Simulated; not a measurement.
**Rb₂BrF₃ (Immm) at 2 levels of theory**

One geometry, relaxed with PBE; plane waves with PAW potentials, scalar-relativistic. Collinear spin in the rows PBE; the others have none, so their zero moments are imposed. Gaps are the least over mesh and band path; pressure is positive in compression.

```
CELL_PARAMETERS angstrom
-1.98460 2.15659 8.33991
1.98460 -2.15659 8.33991
1.98460 2.15659 -8.33991
ATOMIC_POSITIONS crystal
Rb 0.15773 0.65773 0.50000
Rb 0.84227 0.34227 0.50000
Br 0.50000 0.00000 0.50000
F 0.32402 0.82402 0.50000
F 0.67598 0.17598 0.50000
F 0.00000 0.00000 0.00000
```

```tsv
level	cutoff (eV)	k mesh	gap (eV)	pressure (GPa)	largest moment (μB)
PBE	420	10×10×10	0	0.0	0.16
```

Task: What comes out on the same cell with r2SCAN?

Result:
```json
{"level": "r2SCAN", "cutoff (eV)": "500", "k mesh": "10×10×10", "gap (eV)": "0", "pressure (GPa)": "-1.7", "largest moment (μB)": "0.00"}
```

Spin polarisation was left out for Rb2BrF3 (a zero moment there is imposed), and a magnetic state may lie lower.

The cell was found from a structure generator's guess, not taken from experiment.

Cost: 4 of the runs behind this (inputs of 6 atoms) needed 48 s to 5.3 min of wall time each, on 1 to 4 threads of Arm Neoverse V1. The hosts were shared with other jobs. The program was a development build.
